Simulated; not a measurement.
An input:

```yaml
crystal:
  lattice:
    - [0.0, 1.9361501954, 1.9361501954]
    - [1.9361501954, 0.0, 1.9361501954]
    - [1.9361501954, 1.9361501954, 0.0]
  atoms:
    - { symbol: Re, position: [0.0, 0.0, 0.0] }
hamiltonian:
  xc: revpbe
  pseudopotentials:
    kind: paw
    paw:
      Re: "pseudopotentials/Re.paw"
basis:
  ecutwfc: 420
  fft_grid_basis: typed
kpoints:
  mp_grid: { grid: [16, 16, 16], shift: [0, 0, 0] }
magnetization:
  spin_polarized: false
scf:
  occupations: { method: fermi_dirac, width: 0.1 }
  lower_state_search: "off"
output:
  stress: true
```

Output

```
Engine: dft, x86_64-unknown-linux-gnu
Pseudopotentials: kind: paw
Pseudopotential: Re, paw, valence charge 15, recommended cutoff 420 eV (normal) 
Functional definition: revPBE
  parameter kappa = 1.245
  parameter beta = 0.06672455060314922
  exchange = pbe_x(kappa = kappa, mu = beta*pi^2/3)
  correlation = pbe_c(beta = beta)
Crystal: 1 atoms, lattice volume = 14.516 Å³
Basis set: ecut = 420 eV, 283 PW (Γ)
Bands: 12, of which v1, the nominal top of the filled ones, is band 8 counted from 1 (7 counted from 0)
Symmetry: 48 space group operations
Space group: Fm-3m (ITA 225), of the structure as read, at distance tolerance 2.4e-5 Å
k-points: 145 of 4096
Non-local potential: Re, projectors of the file, l = 0: 3, l = 1: 2, l = 2: 2, l = 3: 1
PAW form: soft (Blöchl's): semilocal exchange-correlation on the pseudo side does not see the compensation charge
PAW frozen core: Re, regenerated for the run's functional, and the local potential with it (the file was generated under x = pbe(κ = 0.804, μ = 0.2195149727645171), c = pbe(β = 0.06672455060314922))
PAW one-centre angular grid: Re, 590 points (default); XC on 64 Gauss nodes
Initial density: superposition of atomic densities (neutral atoms: chi_scale 0, normalization atom), corrected by the library's trained network
Initial wavefunctions: pseudopotential atomic-orbital guess
Functional: x = revpbe(κ = 1.245, μ = 0.2195149727645171), c = pbe(β = 0.06672455060314922)
SCF iter   1: F=—  HF=-10877.209215 eV  |F-HF|=—  |Δ(HF+E_count)|=         —  Δρ=6.15e-3  dr2=1.61e-3  ethr=1.77e-3  ⟨swp⟩=5.0  Hψ=9176  notcnv=0
SCF iter   2: F=—  HF=-10877.209745 eV  |F-HF|=—  |Δ(HF+E_count)|=   5.31e-4  Δρ=3.02e-3  dr2=3.12e-4  ethr=1.08e-5  ⟨swp⟩=1.6  Hψ=3116  notcnv=0
SCF iter   3: F=—  HF=-10877.210010 eV  |F-HF|=—  |Δ(HF+E_count)|=   2.64e-4  Δρ=4.55e-4  dr2=7.98e-6  ethr=2.08e-6  ⟨swp⟩=1.3  Hψ=1927  notcnv=0
SCF iter   4: F=—  HF=-10877.210014 eV  |F-HF|=—  |Δ(HF+E_count)|=   4.02e-6  Δρ=3.94e-5  dr2=7.54e-8  ethr=5.32e-8  ⟨swp⟩=2.7  Hψ=2612  notcnv=0
iter 5 did not close the SCF: its close was put off for the readings that it lacked (scf_convergence_deferred on its scf_iter line)
SCF iter   5: F=-10877.210014 eV  HF=-10877.210014 eV  |F-HF|=1.58e-9  |Δ(HF+E_count)|=   6.40e-9  Δρ=6.11e-6  dr2=2.44e-9  ethr=5.02e-10  ⟨swp⟩=2.5  Hψ=2897  notcnv=0
SCF iter   6: F=-10877.210014 eV  HF=-10877.210014 eV  |F-HF|=2.00e-11  |Δ(HF+E_count)|=   1.01e-9  Δρ=1.02e-6  dr2=4.50e-11  ethr=1.63e-11  ⟨swp⟩=1.6  Hψ=5301  notcnv=0
SCF 1 converged in 6 iterations: F = -10877.210014 eV  dr2 = 4.50e-11
SCF converged after 6 iterations
Free energy (F): -10877.210014 eV
Harris-Foulkes:  -10877.210014 eV  (|F-HF|=2.00e-11)
Internal energy: -10877.186072 eV  (E = F + TS)
E sigma→0 (E₀):  -10877.198043 eV
Entropy (-TS):   -0.023942 eV (-23.942 meV/atom)
Fermi energy:    24.706796 eV
--- Per-component energies (eV) ---
  E_band       = -65.203411
  E_kinetic    = 542.587509
  E_local      = -745.521862  (includes V_loc(G=0)·N_el)
  E_nonlocal   = 47.846474
  E_hartree    = 268.775382
  E_xc         = -404.856621
  E_vxc        = -304.611785  (∫ρ·V_xc dr)
  E_paw        = -8667.946360  (= ΣΔE_a)
  E_vpaw       = -143.054321  (= ΣTr[D̂ρ^β])
  E_aug_tail   = -0.000082  (compensation charges beyond the density's cutoff)
  E_ewald      = -1918.057214
  E_core_change = -0.013298  (= ΣΔE_core)
  E_smearing   = -0.023942  (= −TS)
  E_closure    = 0.000000  (closes the sum)
  Σ components = -10877.210014   (vs F -10877.210014, Δ=0.00e0)
--- Stress (GPa, compression-positive) ---
       15.740868      -0.000000      -0.000000
        0.000000      15.740868      -0.000000
        0.000000      -0.000000      15.740868
  P = ⅓ Tr σ = 15.7409 GPa (157.409 kbar)
```

Timing: the revPBE equation of state behind this took 1.3 s on 2 threads (processor not recorded). The program was a development build.
